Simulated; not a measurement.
Working through a scan of ordered alloys across composition of Re-Zn mixtures

Program: the Python package of the program (0.2.0).

Typed at the interpreter:
```pycon
>>> from collections import Counter
>>> from dataclasses import dataclass
>>> import csv
>>> import warnings
>>> import dft as az
>>> import numpy as np
>>> @dataclass
... class RunConfig:
...     ecut: int = 420
...     xc: str = "pbesol"
...     scf_tol: float = 1e-05
...     kspacing: float = 0.26
...     filling: str = "fermi_dirac"
...     sigma: float = 0.05
...
>>> cfg = RunConfig()
>>> def fcc(a_site, a):
...     return (
...         az.Lattice.fcc(a)
...         .space_group(225)
...         .atom(a_site, (0, 0, 0))
...         .primitive()
...     )
...
>>> A_FIRST, A_LAST = 3.89, 3.94
>>> def ground_state(name, crystal):
...     calc = (
...         crystal.calculation()
...         .mixing("anderson")
...         .basis(cfg.ecut)
...         .functional(cfg.xc)
...         .scf(tolerance=cfg.scf_tol)
...         .accuracy("medium")
...         .kpoints(spacing=cfg.kspacing)  # sampling of the Brillouin zone
...         .occupations(cfg.filling, width=cfg.sigma)
...         .band_table()
...     )
...     calc = calc.relax(force_tolerance=0.02, cell=True)
...     return calc.run(threads=1)
...
>>> def relaxed_twice(name, crystal):
...     # the second pass draws mesh and plane waves anew for the relaxed cell
...     first = ground_state(name, crystal)
...     again = az.Crystal(lattice=az.Lattice.of(first.lattice.cell_ang))
...     for site in first.report["lattice"]["sites"]:
...         again = again.atom(site["symbol"], site["position_frac"])
...     return ground_state(name, again)
...
>>> def volume_per_atom(outcome):
...     return abs(np.linalg.det(outcome.lattice.cell_ang)) / len(outcome.lattice.sites)
...
>>> def counts(outcome):
...     return Counter(site.symbol for site in outcome.lattice.sites)
...
>>> warnings.simplefilter("ignore", az.DeckWarning)
>>> # swap the mixed sites of the conventional cell one by one
>>> phases = {}
>>> for k in range(4 + 1):
...     a = A_FIRST + (A_LAST - A_FIRST) * k / 4
...     cell = fcc("Re", a).conventional().resolved()
...     sites = [site.position for site in cell.sites if site.symbol == "Re"]
...     for position in sites[:k]:
...         cell = cell.substitution("Zn", at=position, replaces="Re")
...     phases[f"Re{4 - k}Zn{k}"] = cell.resolved()
...
>>> done = {}
>>> for name, crystal in phases.items():
...     done[name] = relaxed_twice(name, crystal)
...     print(f"{name}: {done[name].report['energy_sigma0_ev']:.4f} eV, {len(done[name].lattice.sites)} atoms")
...
Re4Zn0: -42948.6954 eV, 4 atoms
Re3Zn1: -35490.9740 eV, 4 atoms
Re2Zn2: -28034.5732 eV, 4 atoms
Re1Zn3: -20579.2941 eV, 4 atoms
Re0Zn4: -13123.5501 eV, 4 atoms
>>> # mixing quantities against the straight line between the end members, both on this lattice
>>> x = {name: counts(o)["Zn"] / (counts(o)["Re"] + counts(o)["Zn"]) for name, o in done.items()}
>>> first, last = min(x, key=x.get), max(x, key=x.get)
>>> energy = {name: o.report["energy_sigma0_ev"] / len(o.lattice.sites) for name, o in done.items()}
>>> volume = {name: volume_per_atom(o) for name, o in done.items()}
>>> rows = []
>>> for name in sorted(done, key=x.get):
...     line = lambda table: (1 - x[name]) * table[first] + x[name] * table[last]
...     rows.append((name, x[name], 1000 * (energy[name] - line(energy)), volume[name], 100 * (volume[name] / line(volume) - 1)))
...
>>> with open("alloy.csv", "w", newline="") as handle:
...     writer = csv.writer(handle)
...     writer.writerow(["cell", "x(Zn)", "E_mix (meV/atom)", "V (A^3/atom)", "excess V (%)"])
...     writer.writerows([round(v, 4) if isinstance(v, float) else v for v in row] for row in rows)
...
55
>>> print(open("alloy.csv").read())
cell,x(Zn),E_mix (meV/atom),V (A^3/atom),excess V (%)
Re4Zn0,0.0,0.0,14.6083,0.0
Re3Zn1,0.25,358.768,14.2115,-1.9887
Re2Zn2,0.5,387.3851,14.1188,-1.8939
Re1Zn3,0.75,135.5711,13.4814,-5.6115
Re0Zn4,1.0,0.0,14.1745,0.0
>>> # a fit of these few cells to Omega x(1 - x); small periodic cells, not a random solution
>>> shape = np.array([row[1] * (1 - row[1]) for row in rows])
>>> print("Omega =", round(float(shape @ [row[2] for row in rows] / (shape @ shape)), 1), "meV/atom")
Omega = 1427.1 meV/atom
```

Mixing energies: +359 meV an atom at x(Zn) = 0.25 (volume -2.0 % off the straight line), +387 meV an atom at x(Zn) = 0.50 (volume -1.9 % off the straight line) and +136 meV an atom at x(Zn) = 0.75 (volume -5.6 % off the straight line). All are positive, so the end members on this lattice are favoured over these cells.

Notes:
- These settings explore the input space; cutoff and mesh may be short of convergence.
- For the metals among these phases the mesh is modest: differences between phases can be off by up to 40 meV an atom.
- The program warned that this SCF threshold is loose for forces or stresses.
- Spin-orbit coupling, which matters for elements this heavy, is left out.
- These are small ordered cells, with both end members on the same lattice, which need not be their own; they aren't random solutions. Differences under about 40 meV an atom lie within the error of mesh and functional.
- The cells are prototypes set up for this calculation and needn't exist.
- The script silences the warnings on its input, which a real study should read.
- Timing: 42 s on 1 thread of AMD EPYC 9R45 96-Core Processor (Zen 5), on a shared host, peak memory 0.5 GiB.
